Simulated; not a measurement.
input.yaml

```yaml
crystal:
  lattice:
    - [14.0, 0.0, 0.0]
    - [0.0, 14.4, 0.0]
    - [0.0, 0.0, 14.8]
  atoms:
    - { symbol: Rb, position: [0.5, 0.5, 0.5], spin: 1.0 }
  symmetry: { detect: false, time_reversal: true }
hamiltonian:
  xc: lda
  pseudopotentials:
    kind: paw
    paw:
      Rb: "pseudopotentials/Rb.paw"
basis:
  ecutwfc: 420
  fft_grid_basis: typed
kpoints:
  mp_grid: { grid: [1, 1, 1], shift: [0, 0, 0] }
magnetization:
  spin_polarized: true
scf:
  occupations: { method: fermi_dirac, width: 0.01 }
```

Output

```
Warning: the record states the generating functional pbe (its physics header spells it `PBE`), which answers neither for hamiltonian.xc's functional nor for the lda family's — results may be inconsistent (PPs are generated against a specific XC)
Engine: dft, aarch64-unknown-linux-gnu
Pseudopotentials: kind: paw
Pseudopotential: Rb, paw, valence charge 9, recommended cutoff 420 eV (normal) 
Functional definition: SPW92
  exchange = slater_x
  correlation = pw_c
Crystal: 1 atoms, lattice volume = 2983.680 Å³
Basis set: ecut = 420 eV, 58327 PW (Γ)
Bands: 9, of which v1, the nominal top of the filled ones, is band 5 counted from 1 (4 counted from 0)
Symmetry: 1 space group operations
k-points: 1
Non-local potential: Rb, projectors of the file, l = 0: 3, l = 1: 2, l = 2: 2
PAW form: soft (Blöchl's): semilocal exchange-correlation on the pseudo side does not see the compensation charge
PAW frozen core: Rb, regenerated for the run's functional, and the local potential with it (the file was generated under x = pbe(κ = 0.804, μ = 0.2195149727645171), c = pbe(β = 0.06672455060314922))
PAW one-centre angular grid: Rb, 110 points (default); XC on 64 Gauss nodes
Initial density: superposition of atomic densities (neutral atoms: chi_scale 0, normalization atom)
Starting moments: Σ|m| = 1 μB on 1 of 1 site
Initial wavefunctions: pseudopotential atomic-orbital guess
Functional: x = slater, c = lda
iter 1 solved again at ethr=4.11e-5 eV; its pass at ethr=3.10e-3 eV (dr2=3.70e-3 eV) is discarded
SCF iter   1: F=—  HF=-3169.605051 eV  |F-HF|=—  |Δ(HF+E_count)|=         —  Δρ=2.96e-3 (↑2.96e-3 ↓2.77e-3)  dr2=3.83e-3  dr2_m=2.24e-1  M=0.994 μB ∫|m|=0.994 μB  β_m=0.30  ethr=4.11e-5  ⟨swp⟩=3.0  Hψ=240  notcnv=0
spin=Collinear: Resta preconditioning applied to the charge; magnetization (m = ρ↑ − ρ↓) channel mixes plain (no charge-response kernel on spin).
SCF iter   2: F=—  HF=-3169.718027 eV  |F-HF|=—  |Δ(HF+E_count)|=   1.13e-1  Δρ=2.10e-3 (↑2.10e-3 ↓2.00e-3)  dr2=1.64e-3  dr2_m=1.14e-1  M=1.000 μB ∫|m|=1.000 μB  β_m=0.30  ethr=4.11e-5  ⟨swp⟩=4.5  Hψ=47  notcnv=0
spin-set hold released at iteration 2 (site moments show no strong build): the magnetisation degrees of freedom join the quasi-Newton model from the next iteration; the mixer history was kept
SCF iter   3: F=—  HF=-3169.775109 eV  |F-HF|=—  |Δ(HF+E_count)|=   5.71e-2  Δρ=1.47e-3 (↑1.45e-3 ↓1.47e-3)  dr2=9.37e-5  dr2_m=5.80e-2  M=1.000 μB ∫|m|=1.000 μB  β_m=0.06  ethr=1.82e-5  ⟨swp⟩=6.5  Hψ=50  notcnv=0
SCF iter   4: F=—  HF=-3169.795467 eV  |F-HF|=—  |Δ(HF+E_count)|=   2.04e-2  Δρ=1.19e-3 (↑1.16e-3 ↓1.19e-3)  dr2=1.04e-4  dr2_m=3.79e-2  M=1.000 μB ∫|m|=1.000 μB  β_m=0.35  ethr=1.04e-6  ⟨swp⟩=2.0  Hψ=32  notcnv=0
SCF iter   5: F=—  HF=-3169.831913 eV  |F-HF|=—  |Δ(HF+E_count)|=   3.64e-2  Δρ=2.56e-4 (↑2.35e-4 ↓2.56e-4)  dr2=5.10e-5  dr2_m=1.64e-3  M=1.000 μB ∫|m|=1.000 μB  β_m=0.64  ethr=1.04e-6  ⟨swp⟩=4.0  Hψ=58  notcnv=0
SCF iter   6: F=—  HF=-3169.833327 eV  |F-HF|=—  |Δ(HF+E_count)|=   1.41e-3  Δρ=1.40e-5 (↑1.35e-5 ↓1.40e-5)  dr2=4.94e-6  dr2_m=4.67e-6  M=1.000 μB ∫|m|=1.001 μB  β_m=0.79  ethr=5.67e-7  ⟨swp⟩=6.5  Hψ=65  notcnv=0
SCF iter   7: F=—  HF=-3169.833706 eV  |F-HF|=—  |Δ(HF+E_count)|=   3.79e-4  Δρ=2.07e-6 (↑1.88e-6 ↓2.07e-6)  dr2=3.78e-7  dr2_m=8.02e-8  M=1.000 μB ∫|m|=1.001 μB  β_m=0.86  ethr=5.49e-8  ⟨swp⟩=5.5  Hψ=60  notcnv=0  defer=1
SCF iter   8: F=—  HF=-3169.833708 eV  |F-HF|=—  |Δ(HF+E_count)|=   1.26e-6  Δρ=3.15e-7 (↑2.54e-7 ↓3.15e-7)  dr2=2.12e-9  dr2_m=2.02e-9  M=1.000 μB ∫|m|=1.001 μB  β_m=0.93  ethr=1.11e-9  ⟨swp⟩=3.0  Hψ=37  notcnv=0
iter 9 did not close the SCF: its close was put off for the exchange–correlation potential of the local minority spin (scf_convergence_deferred on its scf_iter line)
SCF iter   9: F=-3169.833708 eV  HF=-3169.833708 eV  |F-HF|=7.21e-9  |Δ(HF+E_count)|=   2.60e-7  Δρ=4.46e-8 (↑4.46e-8 ↓2.87e-8)  dr2=2.57e-10  dr2_m=1.70e-11  M=1.000 μB ∫|m|=1.001 μB  β_m=0.96  ethr=2.35e-11  ⟨swp⟩=3.0  Hψ=41  notcnv=0
Mixer restart at iter 9: flushing history
SCF iter  10: F=—  HF=-3169.833702 eV  |F-HF|=—  |Δ(HF+E_count)|=         —  Δρ=1.06e-8 (↑1.06e-8 ↓9.38e-9)  dr2=1.92e-11  dr2_m=1.05e-12  M=1.000 μB ∫|m|=1.001 μB  β_m=0.96  ethr=6.66e-8  ⟨swp⟩=3.0  Hψ=32  notcnv=0  defer=1
iter 11 did not close the SCF: its close was put off for the readings that it lacked (scf_convergence_deferred on its scf_iter line)
SCF iter  11: F=-3169.833702 eV  HF=-3169.833702 eV  |F-HF|=2.27e-12  |Δ(HF+E_count)|=   9.13e-8  Δρ=7.14e-9 (↑7.14e-9 ↓5.79e-9)  dr2=1.07e-11  dr2_m=3.17e-13  M=1.000 μB ∫|m|=1.001 μB  β_m=0.89  ethr=1.00e-12  ⟨swp⟩=2.5  Hψ=36  notcnv=0
iter 12 did not close the SCF: its close was put off for the readings that it lacked (scf_convergence_deferred on its scf_iter line)
SCF iter  12: F=-3169.833702 eV  HF=-3169.833702 eV  |F-HF|=1.36e-12  |Δ(HF+E_count)|=  5.19e-10  Δρ=2.88e-9 (↑2.88e-9 ↓1.94e-9)  dr2=1.41e-12  dr2_m=8.23e-14  M=1.000 μB ∫|m|=1.001 μB  β_m=0.94  ethr=1.00e-12  ⟨swp⟩=1.0  Hψ=43  notcnv=0
iter 13 did not close the SCF: its close was put off for the readings that it lacked (scf_convergence_deferred on its scf_iter line)
SCF iter  13: F=-3169.833702 eV  HF=-3169.833702 eV  |F-HF|=1.36e-12  |Δ(HF+E_count)|=  4.55e-13  Δρ=1.43e-9 (↑9.71e-10 ↓1.43e-9)  dr2=2.16e-13  dr2_m=1.56e-14  M=1.000 μB ∫|m|=1.001 μB  β_m=0.82  ethr=1.00e-12  ⟨swp⟩=1.0  Hψ=43  notcnv=0
iter 14 did not close the SCF: its close was put off for the readings that it lacked (scf_convergence_deferred on its scf_iter line)
SCF iter  14: F=-3169.833702 eV  HF=-3169.833702 eV  |F-HF|=3.18e-12  |Δ(HF+E_count)|=    0.00e0  Δρ=2.81e-10 (↑2.81e-10 ↓2.60e-10)  dr2=4.45e-15  dr2_m=1.11e-15  M=1.000 μB ∫|m|=1.001 μB  β_m=0.86  ethr=1.00e-12  ⟨swp⟩=1.0  Hψ=43  notcnv=0
iter 15 did not close the SCF: its close was put off for the readings that it lacked (scf_convergence_deferred on its scf_iter line)
SCF iter  15: F=-3169.833702 eV  HF=-3169.833702 eV  |F-HF|=4.55e-13  |Δ(HF+E_count)|=  9.09e-13  Δρ=1.82e-10 (↑1.82e-10 ↓7.67e-11)  dr2=4.86e-15  dr2_m=3.11e-16  M=1.000 μB ∫|m|=1.001 μB  β_m=0.93  ethr=1.00e-12  ⟨swp⟩=1.0  Hψ=43  notcnv=0
SCF iter  16: F=-3169.833702 eV  HF=-3169.833702 eV  |F-HF|=9.09e-13  |Δ(HF+E_count)|=    0.00e0  Δρ=1.01e-10 (↑1.01e-10 ↓3.75e-11)  dr2=1.78e-15  dr2_m=7.75e-17  M=1.000 μB ∫|m|=1.001 μB  ethr=1.00e-12  ⟨swp⟩=1.0  Hψ=43  notcnv=0
SCF 1 converged in 16 iterations: F = -3169.833702 eV  dr2 = 1.78e-15
iteration 16: the least curvature of the free energy that was read at this close is 0.820 (0.939 in the run's own bands): not negative
SCF converged after 16 iterations
Magnetization: 1.0000 μB (5.0000 up, 4.0000 down)
Absolute magnetization: 1.0050 μB (∫|ρ↑−ρ↓|, with the PAW one-centre terms)
Spin contamination: 0.0002 ħ² per cell (⟨S²⟩ above its minimum at these occupations)
Per-site moments (μB) at R_I (Å): [(0.9949328636552657, 5.775)]
Free energy (F): -3169.833702 eV
Harris-Foulkes:  -3169.833702 eV  (|F-HF|=9.09e-13)
Internal energy: -3169.833702 eV  (E = F + TS)
E sigma→0 (E₀):  -3169.833702 eV
Fermi energy:    -2.121839 eV
--- Per-component energies (eV) ---
  E_band       = -160.872542
  E_kinetic    = 190.298439
  E_local      = -1190.815426  (includes V_loc(G=0)·N_el)
  E_nonlocal   = 178.136047
  E_hartree    = 417.178008
  E_xc         = -126.385413
  E_vxc        = -132.921943  (∫ρ·V_xc dr)
  E_paw        = -2523.669486  (= ΣΔE_a)
  E_vpaw       = -39.925674  (= ΣTr[D̂ρ^β])
  E_aug_tail   = -0.000002  (compensation charges beyond the density's cutoff)
  E_ewald      = -114.847129
  E_core_change = 0.271259  (= ΣΔE_core)
  E_smearing   = -0.000000  (= −TS)
  E_closure    = -0.000000  (closes the sum)
  Σ components = -3169.833702   (vs F -3169.833702, Δ=0.00e0)
--- Band table (eV) ---
  k-point 0 ↑: bands = ["-31.7811", "-15.8609", "-15.8609", "-15.8608", "-2.3998", "-0.7340", "-0.7282", "-0.7210", "-0.1376"]
  k-point 0 ↓: bands = ["-31.7439", "-15.7884", "-15.7884", "-15.7883", "-1.8438", "-0.3291", "-0.3182", "-0.3054", "-0.0632"]
```

Time and hardware: the run behind this took 24 s of wall time on 2 threads (processor not recorded). The program was a development build.
